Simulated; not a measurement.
## NbRu: from a trial structure to a relaxed crystal

Level of theory: DFT PBE, scalar-relativistic, plane waves, PAW. Cutoff 420 eV, Γ-centred k mesh, Gaussian smearing, no spin polarisation in the final step.

The start puts NbRu on the wurtzite structure type (P6_3mc, No. 186), with Nb in place of Zn, Ru in place of O, at a guessed volume.

```yaml
crystal:
  lattice:
    - [3.65716, 0.00000, 0.00000]
    - [-1.82858, 3.16719, 0.00000]
    - [0.00000, 0.00000, 5.85681]
  atoms:
    - { symbol: Nb, position: [0.33333, 0.66667, 0.00000] }
    - { symbol: Nb, position: [0.66667, 0.33333, 0.50000] }
    - { symbol: Ru, position: [0.33333, 0.66667, 0.38210] }
    - { symbol: Ru, position: [0.66667, 0.33333, 0.88210] }
```

Cell and atoms relax at zero pressure; the relaxation can't lower the symmetry of the start. After a coarse first stage the cell is made exact in the group found at 0.06 Å.

Formation energies are uncorrected and refer to the elements' standard structures at the same level.

Task: What does it relax into?

Result: It ends in P6_3/mmc (No. 194). Conventional cell: a = 4.317 Å, c = 5.195 Å. Nb is coordinated by 5 Ru at 2.49–2.60 Å; Ru has 5 Nb at 2.49–2.60 Å.

```xyz
4
Lattice="4.3170 0.0000 0.0000 -2.1585 3.7387 0.0000 0.0000 0.0000 5.1951" Properties=species:S:1:pos:R:3 pbc="T T T"
Nb    0.0000    2.4924    3.8963
Nb    2.1585    1.2462    1.2988
Ru    0.0000    2.4924    1.2988
Ru    2.1585    1.2462    3.8963
```

Task: What are its volume, energy, density and gap?

Result: The volume per atom is 20.96 Å³. The density is 7.68 g/cm³ and the energy over the elements is 0.64 eV/atom. The gap on the 12×12×10 mesh is 0 eV (a metal).

The final run used a 12×12×10 mesh on its 4-atom cell and 0.10 eV smearing. The k mesh leaves about 4 meV/atom of noise in metals. A structure relaxed within its symmetry needn't be a true minimum. The steps took roughly 4 core-minutes in all.